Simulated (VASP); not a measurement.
Write the native input for VASP 6.6.1 that does the following.

```yaml
Task: single point
Functional: PBEsol
Potentials_or_basis: VASP PAW PBE potentials, release 64 (Si, S)
Cutoff: 520 eV
k_mesh: 6 × 6 × 6
Occupations: fermi-dirac, width 0.02 eV
Spin: no spin polarisation
Dipole_correction: no
Further_INCAR_settings: ALGO = Fast; EDIFF = 1e-06; NBANDS = 15
```

The structure of SiS2 lies in POSCAR:

```
SiS2
1.0
    1.6132639465      0.9314183738      6.0099436450
   -1.6132639465      0.9314183738      6.0099436450
    0.0000000000     -1.8628367475      6.0099436450
Si S
1 2
Direct
   -0.0000001020     -0.0000001020     -0.0000001020
    0.4136392394      0.4136392394      0.4136392394
    0.2530275293      0.2530275293      0.2530275293
```

The cell was built by a generator and needn't be a form met in nature.

These files were run (other wordings do the same):

INCAR

```
SYSTEM = SiS2
ALGO = Fast
EDIFF = 1E-6
ENCUT = 520
GGA = PS
ISIF = 2
ISMEAR = -1
LASPH = .TRUE.
LCHARG = .TRUE.
LELF = .TRUE.
LREAL = .FALSE.
LVHAR = .TRUE.
LWAVE = .FALSE.
NBANDS = 15
NELM = 100
PREC = Accurate
SIGMA = 0.02
```

KPOINTS

```
k-points
0
G
  6 6 6
  0 0 0
```

Potentials or basis: VASP PAW PBE potentials, release 64 (Si, S).

The run is started by

```console
$ cat potpaw_PBE.64/Si/POTCAR potpaw_PBE.64/S/POTCAR > POTCAR
$ mpirun -np 1 vasp_std > vasp.out
```

Results of the run:

```json
{
 "Pressure": "-0.5 GPa",
 "Largest force": "0.130 eV/Å",
 "Band gap on the k mesh": "0.03 eV, indirect (least direct gap 1.00 eV)"
}
```

Caveat: the PAW data sets were made with another functional, which shifts forces and pressure a little.

Wall time 77 s on 1 thread of Intel(R) Xeon(R) Platinum 8259CL CPU @ 2.50GHz (Skylake/Cascade Lake), on a shared host, peak memory 0.3 GiB.
